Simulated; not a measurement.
Level of theory: DFT PBE, scalar-relativistic, plane waves, PAW. All cells share a 420 eV cutoff and Γ-centred k meshes spaced at most about 0.3 Å⁻¹ (about 0.25 or finer for metals, 2π included). No spin polarisation.

Temperature and zero-point effects are left out.

Two relaxed structures of BaIn₃O:

A.

```yaml
crystal:
  lattice:
    - [4.18723, 0.00000, 0.00000]
    - [0.00000, 4.18723, 0.00000]
    - [0.00000, 0.00000, 7.88446]
  atoms:
    - { symbol: Ba, position: [0.50000, 0.50000, 0.29307] }
    - { symbol: In, position: [0.50000, 0.00000, 0.88498] }
    - { symbol: In, position: [0.00000, 0.50000, 0.88498] }
    - { symbol: In, position: [0.00000, 0.00000, 0.60203] }
    - { symbol: O, position: [0.00000, 0.00000, 0.33494] }
```

B.

```yaml
crystal:
  lattice:
    - [5.15378, 0.00000, 0.00000]
    - [0.00000, 5.15378, 0.00000]
    - [0.00000, 0.00000, 5.15378]
  atoms:
    - { symbol: Ba, position: [0.00000, 0.00000, 0.00000] }
    - { symbol: In, position: [0.00000, 0.50000, 0.50000] }
    - { symbol: In, position: [0.50000, 0.00000, 0.50000] }
    - { symbol: In, position: [0.50000, 0.50000, 0.00000] }
    - { symbol: O, position: [0.50000, 0.50000, 0.50000] }
```

Question: Which would you expect to be lower, and how large is the difference?

Answer: A is lower, by 0.39 eV/atom. A has space group P4mm (No. 99), 27.6 Å³/atom and no gap on its mesh; B has the antiperovskite type, space group Pm-3m (No. 221), 27.4 Å³/atom and no gap. Counting Ba or In atoms around O (for each partner element, those within 1.25 times its shortest distance or 1.15 times the sum of covalent radii, where it is the nearest in units of that sum or under 1.3; the shortest distance is added where it exceeds 1.18 times the sum of covalent radii), A has O 5 and B has O 6 from 2.6 Å. In A, Ba has 4 O at 2.98 Å, 8 In at 3.83–3.84 Å and 4 Ba at 4.19 Å; In on a site of symmetry 2mm is surrounded by 6 In at 2.96–3.06 Å and 2 Ba at 3.84 Å; O is surrounded by 1 In at 2.11 Å and 4 Ba at 2.98 Å; 1 more site not described. In B, Ba has 12 In at 3.64 Å; In is surrounded by 2 O at 2.58 Å, 4 Ba at 3.64 Å and 8 In at 3.64 Å; around O lie 6 In at 2.58 Å. Both come from invented guesses.

A magnetic state wasn't ruled out in cells without spin, among them P4mm, Pm-3m. Cells relaxed within their symmetry can be saddle points.
